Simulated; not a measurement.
A decomposition energy, worked out: ZrHBr

Theory: DFT PBE, scalar-relativistic, plane waves, PAW. All cells share a 420 eV cutoff and Γ-centred k meshes spaced about 0.3 Å⁻¹ or finer (0.25 for metals, 2π included). No spin polarisation.

Energies over the elements count from the elements' standard structures at the same level (H₂ as a molecule), with no fitted energy shifts. The references include crystalline Br.

All energies are static (0 K, no zero-point motion). No dispersion correction is applied, so the spacing and binding between layers, chains or molecules are poorly described (ZrHBr R-3m, ZrBr3 P6_3/mcm, ZrBr R-3m). The reference form of Br is held partly by dispersion forces, which this level lacks. With hydrogen, zero-point motion can shift formation energies by some tens of meV/atom.

A trial structure of ZrHBr (reached from: ZrNCl type (R-3m); relaxed: space group R-3m (No. 166), a = 3.430 Å, c = 32.968 Å) has a formation energy of -0.879 eV/atom. At its composition the lowest mixture among the elements and 7 reference phases computed alike (others may be missing) consists of these:

```csv
phase,source,ΔE_f (eV/atom)
ZrBr3 (P6_3/mcm),Materials Project,-1.416
ZrBr (R-3m),Materials Project,-1.016
ZrH2 (I4/mmm),COD,-0.575
```

Question: Write the balanced decomposition and find its energy per atom, per formula unit and per mole of formula units.

Answer: Balancing Zr, H and Br gives 4 ZrHBr → ZrBr3 + ZrBr + 2 ZrH2. The left side holds 12 atoms, and the products take 4/12 (ZrBr3), 2/12 (ZrBr) and 6/12 (ZrH2) of them. The mixture therefore lies at 4/12 × (-1.416) + 2/12 × (-1.016) + 6/12 × (-0.575) = -0.929 eV/atom. The reaction energy is -0.929 − (-0.879) = -0.050 eV/atom. Times 3 atoms that is -0.150 eV per ZrHBr, and times 96.485 it is -14 kJ per mole of ZrHBr. Decomposition is downhill, so the trial structure is unstable against this mixture.
